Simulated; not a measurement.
## RhSb in the zincblende structure

The computed numbers are results of PBE, scalar-relativistic (no spin polarisation) in a plane-wave PAW code at 420 eV, Γ-centred 12×12×12 mesh, 0.05 eV Gaussian smearing; PAW files: the program's generated set soft_2.

```yaml
crystal:
  lattice:
    - [0.00000, 2.95219, 2.95219]
    - [2.95219, 0.00000, 2.95219]
    - [2.95219, 2.95219, 0.00000]
  atoms:
    - { symbol: Rh, position: [0.00000, 0.00000, 0.00000] }
    - { symbol: Sb, position: [0.25000, 0.25000, 0.25000] }
```

This is a trial structure; measured cells of the compound in the Crystallography Open Database are in space group Pnma.

Path: Γ–X–U | K–Γ–L–W–X, with Γ = (0.000, 0.000, 0.000), X = (-0.500, -0.500, 0.000), U = (-0.375, -0.375, 0.250), K = (-0.375, 0.000, 0.375), L = (0.000, 0.000, 0.500), W = (-0.500, -0.250, 0.250) in reciprocal vectors of the calculation's cell.

**Question.** Is it a metal or an insulator, and if it has a gap, where are the band edges on this path?

**Answer.** A metal: bands cross the Fermi level.

Bands as a text map, energy in eV from the Fermi level (dashes), each leg drawn with the same width:
```
  4.86 |    ***               *                         
  4.57 |*                      **                       
  4.29 |*                    ****                       
  4.00 | *                  * * **                      
  3.71 | *                        *                     
  3.43 |                   * *     *                    
  3.14 |  *                      *                      
  2.86 |  *                  *      *                   
  2.57 |                  *          *                  
  2.29 |   *                *         ****              
  2.00 |                          *      **             
  1.71 |                 *  *                           
  1.43 |    *                              *            
  1.14 |    *           *  *              * *           
  0.86 |              **           *                    
  0.57 |     *       *     *               * ****       
  0.29 |     *     **     *                      ****   
  0.00 |------*****-------------------------*--------***
 -0.29 |          *********         *              ***  
 -0.57 |      *          *                   *   **     
 -0.86 |                *            *        ***       
 -1.14 |       ****  ***                    ***     ****
 -1.43 |           **                 ******   *****    
 -1.71 |  **************  ***        **********   ******
 -2.00 |****  **** **   *************     *********   **
 -2.29 |    **       ****                               
 -2.57 |      ********                       ***********
 -2.86 |     *       ****                   *     **    
        Γ      X      UK       Γ       L       W       X
```

No spin–orbit coupling, a notable omission for heavy elements.

The PBE single point behind this (2 atoms in its input) took 23 s of wall time on 2 threads of Arm Neoverse V2, with a peak memory of 0.42 GiB. Command: `dft run input.yaml --threads 2 --pin off --max-ram 2662MiB --backend cpu --events-out ev --progress --plain --runs-dir out`. The host was shared, and the program was a development build.
